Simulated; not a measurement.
# YbN: energy less free atoms and pressure as volume scale varies

Results calculated with an electronic-structure code, not measured. Periodic Kohn-Sham DFT of a crystal at fixed atoms, scaled to volume_scale times the given cell; pressure positive in compression, energy less spherical unpolarised free atoms, largest_vzz the field gradient of largest size among the nuclei.

The cell before it is scaled or strained (space group Fm-3m, No. 225):
```
cell vectors (Å)
   0.0000     2.4005     2.4005
   2.4005     0.0000     2.4005
   2.4005     2.4005     0.0000
atoms (fractions of the cell vectors)
Yb  0.00000  0.00000  0.00000
N   0.50000  0.50000  0.50000
```

Settings of every row: method all-electron LAPW; functional PBE; relativity scalar; k mesh 14x14x14; filling fermi-dirac; smearing width 0.08 eV; basis error target 0.25 meV/atom; nucleus gaussian.

Atom start moment: 0 on all atoms.

Limits: no spin-orbit coupling on heavy atoms; open f shell, the state may not be the lowest; the cell comes from a prototype or a list of computed structures and needn't be the stable phase.

| row | volume scale | V (Å³/atom) | energy less free atoms (eV/atom) | pressure (GPa) |
| --- | --- | --- | --- | --- |
| 1 | 0.9405 | 13.01 | ? | ? |
| 2 | 0.97 | 13.418 | -6.2318 | 4.642 |
| 3 | 1 | 13.832 | -6.2377 | 0.028 |
| 4 | 1.03 | 14.248 | -6.2325 | -3.897 |
| 5 | 1.06 | 14.663 | -6.218 | -7.235 |

Question: what energy less free atoms and pressure should row 1 give?

Worked fit of energy less free atoms. Take u = (V_r/V)^(2/3) − 1 with V_r = 14.04 Å³ an atom, which is twice the finite (Eulerian) strain; such expansions in the strain, on which the Birch-Murnaghan equation of state is built, carry the rest volume and the bulk modulus. The shown rows have u = 0.03067, 0.01, -0.00976, -0.02853. Least squares give energy less free atoms = −6.23638 − 0.2623 × u + 13.404 × u² eV/atom; a straight line predicts inner rows, each left out in turn, worse (root mean square 0.0075 against 9.1e-05 eV/atom). All shown rows lie on it to the printed digit. The withheld row has u = 0.05211, so the fit gives −6.23638 − 0.2623 × (0.05211) + 13.404 × (0.05211)² = -6.2137 eV/atom.

The calculation gave -6.2134 eV/atom. The fit lies 0.0003 eV/atom (1.2 % of the column's range) below it; its largest miss of a shown row is 0.0000 eV/atom. This row lies beyond the range of the fit.

Worked fit of pressure. Take u = (V_r/V)^(2/3) − 1 with V_r = 14.04 Å³ an atom, which is twice the finite (Eulerian) strain; such expansions in the strain, on which the Birch-Murnaghan equation of state is built, carry the rest volume and the bulk modulus. The shown rows have u = 0.03067, 0.01, -0.00976, -0.02853. Least squares give pressure = −2.0148 + 199.302 × u + 575.94 × u² GPa; a straight line predicts inner rows, each left out in turn, worse (root mean square 0.32 against 0.018 GPa). The rows lie off it by 0.002, -0.008, 0.008, -0.003 (root mean square 0.0059 GPa). The withheld row has u = 0.05211, so the fit gives −2.0148 + 199.302 × (0.05211) + 575.94 × (0.05211)² = 9.935 GPa.

The calculation gave 9.962 GPa. The fit lies 0.027 GPa (0.16 % of the column's range) below it; its largest miss of a shown row is 0.008 GPa. This row lies beyond the range of the fit.

Time and hardware: 5 timed runs behind this (inputs of 2 atoms) took 43 to 56 s of wall time each (median 48 s), on one thread of Arm Neoverse V2. Launch command: `dft run input.yaml --threads 1 --pin off --max-ram 2048MiB --backend cpu --events-out ev --progress --plain --runs-dir out`. The hosts were shared, and the program was a development build.
